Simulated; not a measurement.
Computed with an electronic-structure code, DFT PBE, scalar-relativistic, plane waves, PAW. Cutoff 420 eV, Γ-centred meshes of about 0.25 Å⁻¹ or finer for metals and 0.3 Å⁻¹ for insulators (2π included), Gaussian smearing. No spin polarisation.

Structures of Ta₆Mo, relaxed with PBE:

A.

```cif
data_structure
_symmetry_space_group_name_H-M 'Fm-3m'
_symmetry_Int_Tables_number 225
_cell_length_a 8.2211
_cell_length_b 8.2211
_cell_length_c 8.2211
_cell_angle_alpha 90.000
_cell_angle_beta 90.000
_cell_angle_gamma 90.000
_cell_volume 555.64
loop_
_atom_site_label
_atom_site_type_symbol
_atom_site_symmetry_multiplicity
_atom_site_Wyckoff_symbol
_atom_site_fract_x
_atom_site_fract_y
_atom_site_fract_z
_atom_site_occupancy
Ta1 Ta 24 d 0.00000 0.75000 0.75000 1
Mo1 Mo 4 b 0.50000 0.00000 0.00000 1
```

B.

```cif
data_structure
_symmetry_space_group_name_H-M 'R-3m:H'
_symmetry_Int_Tables_number 166
_cell_length_a 4.6712
_cell_length_b 4.6712
_cell_length_c 19.8550
_cell_angle_alpha 90.000
_cell_angle_beta 90.000
_cell_angle_gamma 120.000
_cell_volume 375.19
loop_
_atom_site_label
_atom_site_type_symbol
_atom_site_symmetry_multiplicity
_atom_site_Wyckoff_symbol
_atom_site_fract_x
_atom_site_fract_y
_atom_site_fract_z
_atom_site_occupancy
Ta1 Ta 6 c 0.00000 0.00000 0.85916 1
Ta2 Ta 6 c 0.66667 0.33333 0.90311 1
Ta3 Ta 6 c 0.00000 0.00000 0.71271 1
Mo1 Mo 3 a 0.00000 0.00000 0.00000 1
```

With PBE the energies per atom relative to A are: B −645 meV.

Question: Does r2SCAN, as single points on these cells at 500 eV, keep the order?

Answer: The order stays B < A.

```csv
cell,group,"coarse PBE screen (meV/atom, to 10)","PBE, fine mesh (meV/atom)",r2SCAN at the PBE cell (meV/atom),r2SCAN pressure (GPa),gap PBE (eV),gap r2SCAN (eV)
A,Fm-3m,0,0,0,-2.1,0.00,0.00
B,R-3m,-650,-645,-688,-2.7,0.00,0.00
```

Energies count from A, gaps are read on the mesh, and pressure is positive in compression.

These runs have no spin–orbit coupling, which can matter for Ta. Trial moments fell under 0.15 μB along the way in Fm-3m and R-3m; another start might hold them. With atoms moved at random, B came back. A had no clear such test and can be a saddle point.

Wall times with 7 atoms in the input, where recorded: PBE single point (2 runs), 18 to 67 s each; r2SCAN single point (2 runs), 30 s to 2.5 min each; PBE cell relaxation (2 runs), 30 s to 8.8 min each. They ran on one thread of Arm Neoverse V2. Launch command: `dft run input.yaml --threads 1 --pin off --max-ram 2560MiB --backend cpu --events-out ev --progress --plain --runs-dir out`. This isn't a like-for-like benchmark. The hosts were shared, so the times are rough. The program was a development build.
